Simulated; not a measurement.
Computed with an electronic-structure code, DFT PBE, scalar-relativistic, plane waves, PAW, and for the lanthanide a 4f-in-core norm-conserving potential. Settings: cutoff 660 eV, Γ-centred meshes spaced at most about 0.3 Å⁻¹, and about 0.25 Å⁻¹ or finer for metals (2π included), Gaussian smearing. No spin polarisation.

Each guess is relaxed in cell and atoms at zero pressure, on a coarse mesh first where it starts far from rest and then on a converged one. The steps can't lower the symmetry of the start, but it can rise. Energies are static (0 K, no zero-point motion).

Two unrelaxed guesses for PrGa₂Sb₃:

A.

```cif
data_structure
_symmetry_space_group_name_H-M 'P-3m1'
_symmetry_Int_Tables_number 164
_cell_length_a 6.0796
_cell_length_b 6.0796
_cell_length_c 5.1963
_cell_angle_alpha 90.000
_cell_angle_beta 90.000
_cell_angle_gamma 120.000
_cell_volume 166.33
loop_
_atom_site_label
_atom_site_type_symbol
_atom_site_symmetry_multiplicity
_atom_site_Wyckoff_symbol
_atom_site_fract_x
_atom_site_fract_y
_atom_site_fract_z
_atom_site_occupancy
Pr1 Pr 1 b 0.00000 0.00000 0.50000 1
Ga1 Ga 2 d 0.66667 0.33333 0.32500 1
Sb1 Sb 3 e 0.50000 0.00000 0.00000 1
```

B.

```cif
data_structure
_symmetry_space_group_name_H-M 'I4/mmm'
_symmetry_Int_Tables_number 139
_cell_length_a 6.2281
_cell_length_b 6.2281
_cell_length_c 8.6226
_cell_angle_alpha 90.000
_cell_angle_beta 90.000
_cell_angle_gamma 90.000
_cell_volume 334.46
loop_
_atom_site_label
_atom_site_type_symbol
_atom_site_symmetry_multiplicity
_atom_site_Wyckoff_symbol
_atom_site_fract_x
_atom_site_fract_y
_atom_site_fract_z
_atom_site_occupancy
Pr1 Pr 2 b 0.00000 0.00000 0.50000 1
Ga1 Ga 4 c 0.00000 0.50000 0.00000 1
Sb1 Sb 4 d 0.00000 0.50000 0.25000 1
Sb2 Sb 2 a 0.00000 0.00000 0.00000 1
```

Question: Where do they end, and which end is lower?

Answer: A ends lower, by 209 meV/atom. A: P-3m1 at 27.7 Å³/atom → P6/mmm at 27.6 Å³/atom; B: I4/mmm at 27.9 Å³/atom → I4/mmm at 30.8 Å³/atom. Counting Sb atoms around Ga and Pr (those within 1.25 times the shortest such distance or 1.15 times the sum of covalent radii; a plus sign parts nearer from farther groups), the end of A has Pr 12, Ga 6 and the end of B has Pr 12, Ga 2+2. End of A. Conventional cell: a = 6.244 Å, c = 4.911 Å. Pr has 6 Ga at 3.61 Å and 12 Sb at 3.97 Å; Ga is surrounded by 6 Sb at 3.05 Å, 3 Ga at 3.61 Å and 3 Pr at 3.61 Å; Sb has 4 Ga at 3.05 Å, 4 Sb at 3.12 Å and 4 Pr at 3.97 Å. End of B. Conventional cell: a = 5.885 Å, c = 10.680 Å. Pr has 4 Ga at 2.94 Å and 12 Sb at 3.97–4.16 Å; Ga is surrounded by 2 Sb at 2.67 Å, 2 Pr at 2.94 Å and 2 Sb at 2.94 Å; around Sb on a site of symmetry -4m2 lie 2 Ga at 2.67 Å; 1 more site not described.

Ends held by symmetry can be saddle points. Neither end is the lowest form computed: that has space group P-4m2 (No. 115) and lies 273 meV/atom below the better end. These runs have no spin–orbit coupling, which can matter for Sb. Some types were kept out of the candidates beforehand, so the set may lack a known form.

The lanthanide is trivalent by construction, without f bands, f moments or other valences.
